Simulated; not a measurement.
Computed with DFT PBE, scalar-relativistic, plane waves, PAW. All cells share a 420 eV cutoff and Γ-centred k meshes spaced at most about 0.3 Å⁻¹ (about 0.25 or finer for metals, 2π included). No spin polarisation.

Temperature and zero-point effects are left out.

Two relaxed structures of Cu5Mo:

A.

```xyz
6
Lattice="2.6332 0.0000 0.0000 -1.3166 2.2804 0.0000 0.0000 0.0000 12.8271" Properties=species:S:1:pos:R:3 pbc="T T T"
Cu    1.3166    0.7601   10.5473
Cu    0.0000    0.0000    8.4746
Cu    1.3166    0.7601    6.4136
Cu    0.0000    0.0000    4.3526
Cu    1.3166    0.7601    2.2799
Mo    0.0000    0.0000    0.0000
```

B.

```xyz
6
Lattice="2.5863 0.0000 0.0000 0.0000 2.5863 0.0000 0.0000 0.0000 11.3103" Properties=species:S:1:pos:R:3 pbc="T T T"
Cu    1.2931    1.2931    3.8634
Cu    1.2931    1.2931    7.4469
Cu    0.0000    0.0000    2.0505
Cu    0.0000    0.0000    9.2598
Cu    0.0000    0.0000    5.6552
Mo    1.2931    1.2931    0.0000
```

Question: Which form is favoured at zero pressure, and by what margin per atom?

Answer: B is lower, by 52 meV/atom. A has Cu and Mo ordered on hcp sites, space group P-6m2 (No. 187), 12.8 Å³/atom and no gap on its mesh; B has Cu and Mo ordered on fcc sites, space group P4/mmm (No. 123), 12.6 Å³/atom and no gap. Counting all near atoms (those within 1.25 times the shortest distance at each site), A and B both have Cu 12, Mo 12. Even the lower one lies +0.09 eV/atom against the reference forms of the elements (uncorrected), so neither is stable at this level. Both come from invented guesses. The lowest form computed isn't among them: it has Cu and Mo ordered on fcc sites, space group P4/nmm (No. 129), 12.6 Å³/atom and lies 18 meV/atom below the best shown.

Cells relaxed within their symmetry can be saddle points. Some structure types and database cells were kept out of the candidates from the start, so a known form may be missing.
